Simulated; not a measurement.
# Transmission past a defect: (3,3) C nanotube, Ni in place of one C, part 2 of 4

What does the defect do to the conductance?

DFT PBE, plane waves, PAW; relaxation of a wire's period (the session's first sound run).

So far. Step 2 (Relaxation of atoms and period): The cell's length comes to 2.466 Å with spin left out.

**3. Bands of the perfect wire**

This step: DFT PBE, plane waves, PAW; channels and complex bands of a perfect wire.

At the relaxed period the Bloch states of the perfect wire are found at each energy: those that move forward count the open channels, and those that decay describe how a disturbance dies away inside the wire itself. An energy step of 0.035 eV is under the 0.039 eV that the program asks for its thermal average at 300 K.

Input file input.yaml:

```yaml
crystal:
  lattice:
    - [10.868, 0.0, 0.0]
    - [0.0, 10.806, 0.0]
    - [0.0, 0.0, 2.4664819466]
  atoms:
    - { symbol: C, position: [0.648270333, 0.625321483, 0.0] }
    - { symbol: C, position: [0.693514289, 0.500080905, 0.0] }
    - { symbol: C, position: [0.306485711, 0.499919095, 0.5] }
    - { symbol: C, position: [0.351729667, 0.374678517, 0.5] }
    - { symbol: C, position: [0.466301137, 0.6917572, 0.5] }
    - { symbol: C, position: [0.596808716, 0.66874403, 0.5] }
    - { symbol: C, position: [0.596793625, 0.331410626, 0.5] }
    - { symbol: C, position: [0.68187081, 0.433551851, 0.5] }
    - { symbol: C, position: [0.31812919, 0.566448149, 0.0] }
    - { symbol: C, position: [0.403206375, 0.668589374, 0.0] }
    - { symbol: C, position: [0.403191284, 0.33125597, 0.0] }
    - { symbol: C, position: [0.533698863, 0.3082428, 0.0] }
kpoints:
  mp_grid: { grid: [1, 1, 33] }
scf:
  occupations: { method: fermi_dirac, width: 0.05 }
hamiltonian:
  xc: pbe
output:
  transmission:
    e_range: [-1.26, 1.26]
    de: 0.035
    kmesh: [1, 1]
    reduced_basis: true
    leads: [[0, 0]]
basis:
  ecutwfc: "350 eV"
```

Run with:

```bash
$ dft run input.yaml --threads 4 --pin off --max-ram 16384MiB --backend cpu --events-out ev --progress --plain --runs-dir out
```

Numbers of over 12 decimals in the logs are rounded to 6 here.

What it wrote:

```text
Warning: basis.ecutwfc = 350 eV is below the records' recommended 420 eV, and the density's cutoff is lower with it unless basis.ecutrho_ratio is high enough to keep the records' density cutoff: compare with a run at a higher cutoff
[...]
Crystal: 12 atoms, lattice volume = 289.663 Å³
Basis set: ecut = 350 eV, 4291 PW (Γ)
Bands: 36, of which v1, the nominal top of the filled ones, is band 24 counted from 1 (23 counted from 0)
Symmetry: 4 space group operations
[...]
k-points: 17 of 33
[...]
SCF iter   1: F=—  HF=-3005.233207 eV  |F-HF|=—  |Δ(HF+E_count)|=         —  Δρ=6.35e-3  dr2=7.29e-2  ethr=1.77e-3  ⟨swp⟩=11.5  Hψ=3924  notcnv=0  defer=59
[...]
SCF iter   8: F=-3005.230900 eV  HF=-3005.230900 eV  |F-HF|=1.08e-8  |Δ(HF+E_count)|=   1.19e-7  Δρ=2.47e-6  dr2=1.44e-8  ethr=2.08e-10  ⟨swp⟩=17.2  Hψ=3245  notcnv=0
SCF 1 converged in 8 iterations: F = -3005.230900 eV  dr2 = 1.44e-8
[...]
transmission: 4 of 4 steps passed
SCF converged after 8 iterations
Free energy (F): -3005.230900 eV
[...]
Internal energy: -3005.227168 eV  (E = F + TS)
E sigma→0 (E₀):  -3005.229034 eV
Entropy (-TS):   -0.003732 eV (-0.311 meV/atom)
Fermi energy:    0.002749 eV
[...]
--- Band table (eV; the first three rows and the last of 17) ---
  k-point 0: bands = [... 20 lower, -3.9475, -3.5181, -3.2348, -1.4683, 1.1248, 3.0731, 3.3718, 3.4007, ... 8 higher]
  k-point 1: bands = [... 20 lower, -3.9312, -3.5429, -3.3026, -1.4513, 1.1272, 3.0950, 3.3862, 3.4027, ... 8 higher]
  k-point 2: bands = [... 20 lower, -3.8827, -3.6171, -3.4997, -1.4007, 1.1309, 3.1604, 3.4034, 3.4283, ... 8 higher]
  k-point 16: bands = [... 20 lower, -2.8035, -2.8022, -2.4625, -2.4610, 0.8769, 0.8773, 1.0815, 1.0824, ... 8 higher]
--- Transmission ---
  basis      : 861 plane waves across, 4 finite elements along
  points     : 1, standing for a mesh of 1 x 1
  filling    : by the input's occupations and mesh, since the crystals that have channels conduct as metals do. If one of these is a semiconductor, that mesh has misplaced its level
  energies   : 73 from -1.260000 to 1.260000 eV about the Fermi level, 0.035000 eV apart; the leads are filled to 0.000000 eV, and channels, transmission and decay are at 0.000000 eV
  crystal 0  : C12, at the sites [0, 0], period 2.4665 Å: whole cells are its period
    offset         : up to 0.0000 Å between an atom of the period and one for which it stands
    filled         : 8.1 meV over the level at which it is neutral
    channels       : 2.000000e0 a spin
    conductance    : 1.3158e14 S/m² at 300 K; may be off by some 0.1 % by where its bands' edges are placed, 0.0 % from the distance to neutral
```

Wall time 7.8 min (4 threads of Arm Neoverse V2, shared host); peak memory 5.7 GiB.

In the SCF lines HF is the Harris–Foulkes energy and dr2 the Hartree energy of the density residual, in eV; the loop may stop once dr2 is under the threshold and the program's other checks hold. Hψ counts applications of the Hamiltonian.

This step gave:

* energy at zero smearing: -3005.2290 eV
* channels at the energy nearest the Fermi level, one spin: 2
* conductance of the lead as this run defines it: 1.994 G₀
* band gap: 0 eV

Table of open channels of the lead, one spin by energy, zero at the Fermi level:

energy (eV), open channels of the lead, one spin and a bar from the least value:
```
   -1.190       2.00 
   -1.085       2.00 
   -1.015       2.00 
   -0.910       2.00 
   -0.805       2.00 
   -0.700       2.00 
   -0.595       2.00 
   -0.490       2.00 
   -0.385       2.00 
   -0.315       2.00 
   -0.210       2.00 
   -0.105       2.00 
    0.000       2.00 
    0.105       2.00 
    0.210       2.00 
    0.315       2.00 
    0.385       2.00 
    0.490       2.00 
    0.595       2.00 
    0.700       2.00 
    0.805       6.00 ##############################
    0.910       6.00 ##############################
    1.015       6.00 ##############################
    1.085       6.00 ##############################
    1.190       5.00 ######################
```

The slowest values at each energy, most degenerate partners merged, listed up to 1.5 1/Å. The Im kz of the slowest decaying states by energy, zero at the Fermi level:

```
energy (eV)  decay 1 (Å⁻¹)  decay 2 (Å⁻¹)  decay 3 (Å⁻¹)  decay 4 (Å⁻¹)
     -1.190          0.218          0.219          0.370          0.417
     -1.015          0.228          0.228          0.381          0.423
     -0.805          0.234          0.234          0.392          0.429
     -0.595          0.234          0.235          0.402          0.431
     -0.385          0.230          0.230          0.411          0.427
     -0.210          0.222          0.222          0.417          0.422
      0.000          0.206          0.207          0.415          0.424
      0.210          0.183          0.184          0.405          0.430
      0.385          0.155          0.156          0.394          0.434
      0.595          0.101          0.102          0.375          0.437
      0.805          0.342          0.440          0.442          0.443
      1.015          0.263          0.439          0.439          0.441
      1.190          0.198          0.435          0.436          0.441
```

By hand: the program gives 1.3158 × 10^14 S/m² over the cell's cross-section of 117.44 Å² = 1.174 × 10^-18 m², so one cell conducts 1.545 × 10^-4 S. Divided by G0 = 2e²/h = 7.748 × 10^-5 S this is 1.99 G0, a resistance of 6.47 kΩ.

At the computed energy nearest the Fermi level there are 2 channels a spin, and the thermal average gives 1.99 G₀.

[end of part 2 of 4]

[Logs are printed without paths, hosts, clocks, repeated set-up lines and the standing remarks that a program may print on its own settings, such as how far it seeks lower states.]

[Hosts, paths, dates, database ids (printed as entryN), source tags and the programs' standing remarks are cut or masked in the printed files.]
